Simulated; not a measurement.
Method: DFT PBE, scalar-relativistic, plane waves, PAW. All cells share a 420 eV cutoff and Γ-centred k meshes spaced at most about 0.3 Å⁻¹ (2π included). No spin polarisation in the final relaxations.

Temperature and zero-point effects are left out. All come from trial cells, and lower structures may exist.

Problem. Which of these relaxed structures of LiBH4 is the lowest in energy?
1.

```cif
data_structure
_symmetry_space_group_name_H-M 'I-4m2'
_symmetry_Int_Tables_number 119
_cell_length_a 4.9308
_cell_length_b 4.9308
_cell_length_c 6.8106
_cell_angle_alpha 90.000
_cell_angle_beta 90.000
_cell_angle_gamma 90.000
_cell_volume 165.59
loop_
_atom_site_label
_atom_site_type_symbol
_atom_site_symmetry_multiplicity
_atom_site_Wyckoff_symbol
_atom_site_fract_x
_atom_site_fract_y
_atom_site_fract_z
_atom_site_occupancy
Li1 Li 2 c 0.00000 0.50000 0.25000 1
B1 B 2 a 0.00000 0.00000 0.00000 1
H1 H 8 i 0.70116 0.50000 0.39652 1
```

2.

```cif
data_structure
_symmetry_space_group_name_H-M 'Cc'
_symmetry_Int_Tables_number 9
_cell_length_a 7.4876
_cell_length_b 4.1124
_cell_length_c 7.3985
_cell_angle_alpha 90.000
_cell_angle_beta 117.368
_cell_angle_gamma 90.000
_cell_volume 202.32
loop_
_atom_site_label
_atom_site_type_symbol
_atom_site_symmetry_multiplicity
_atom_site_Wyckoff_symbol
_atom_site_fract_x
_atom_site_fract_y
_atom_site_fract_z
_atom_site_occupancy
Li1 Li 4 a 0.61823 0.71957 0.12543 1
B1 B 4 a 0.25259 0.82401 0.99939 1
H1 H 4 a 0.31710 0.62788 0.91935 1
H2 H 4 a 0.88919 0.51680 0.63040 1
H3 H 4 a 0.13655 0.01562 0.87233 1
H4 H 4 a 0.66168 0.18483 0.07809 1
```

Solution. 2. It has space group Cc (No. 9); the next, 1, with space group I-4m2 (No. 119), lies 81 meV/atom higher. Counting H atoms around B and Li (those within 1.25 times the shortest such distance or 1.15 times the sum of covalent radii), the lowest has Li 8, B 4 and the next has Li 4, B 4.

With hydrogen, zero-point motion can shift such differences by 10 meV/atom or more. Cells relaxed within their symmetry can be saddle points. The Cc cell of LiBH4 came from shaking the I-4m2 one. The part of the Crystallography Open Database at hand lists LiBH4 in space groups No. 40, 62, 186; no cell shown has one of them. Some structure types and database cells were kept out of the candidates from the start, so a known form may be missing.

Of two of the runs behind this (PBE cell relaxation; inputs of 6 to 12 atoms), the shorter took 3.3 s of wall time and the longer 8.8 s, on 4 threads of Arm Neoverse V2. Launch command: `dft run input.yaml --threads 4 --pin off --max-ram 8192MiB --backend cpu --events-out ev --progress --plain --runs-dir out`. The hosts were shared with other jobs. The program was a development build.
